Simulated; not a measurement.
## Ti₂VO₆: rattling a relaxed structure

The cell was found from a structure generator's guess, not taken from experiment.

These are results of DFT PBE, scalar-relativistic, plane waves, PAW, not measurements. Plane waves to 420 eV, a k mesh through Γ of 8×8×6 on the computed 9-atom cell and Gaussian smearing (0.10 eV); collinear spin from starting moments 0.0 0.0 0.6 0.0 0.0 0.0 0.0 0.0 0.0 μB.

The cell below (9 atoms, space group C222 (No. 21)) is relaxed within its symmetry.

```cif
data_structure
_symmetry_space_group_name_H-M 'P 1'
_symmetry_Int_Tables_number 1
_cell_length_a 5.6917
_cell_length_b 5.6917
_cell_length_c 6.2791
_cell_angle_alpha 90.000
_cell_angle_beta 90.000
_cell_angle_gamma 119.461
_cell_volume 177.11
loop_
_atom_site_label
_atom_site_type_symbol
_atom_site_fract_x
_atom_site_fract_y
_atom_site_fract_z
_atom_site_occupancy
Ti1 Ti 0.00000 0.50000 0.16721 1
Ti2 Ti 0.50000 0.00000 0.83279 1
V1 V 0.50000 0.50000 0.50000 1
O1 O 0.78973 0.21027 0.00000 1
O2 O 0.78015 0.56995 0.33798 1
O3 O 0.43005 0.21985 0.66202 1
O4 O 0.56995 0.78015 0.66202 1
O5 O 0.21985 0.43005 0.33798 1
O6 O 0.21027 0.78973 0.00000 1
```

For the test it was strained at random (σ = 1.5 % a component), the atoms were moved at random (σ = 0.15 Å), and all was relaxed again on a coarse 4×4×4 mesh (in the run’s order of axes) with 0.20 eV smearing, with no symmetry imposed.

No Hubbard U is applied to the open shell of Ti and V. The magnetic state reached may not be the lowest.

Question: What happens?

Answer: It returns, within 1 meV/atom of the unmoved cell on that mesh and with the same symmetry when read at 0.1 Å (P1 at 0.01 Å, so small strains and shifts remain). No instability shows in this cell; modes of other wave vectors, which need another repeat, aren't tested.

Wall times with 9 atoms in the input, where recorded: PBE single point, 12 s; PBE cell relaxation (2 runs), 2.1 to 2.4 min each. They ran on 4 threads of Arm Neoverse V2. Launch command: `dft run input.yaml --threads 4 --pin off --max-ram 8192MiB --backend cpu --events-out ev --progress --plain --runs-dir out`. The times give a sense of scale, and aren't a controlled comparison. The hosts were shared, and the program was a development build.
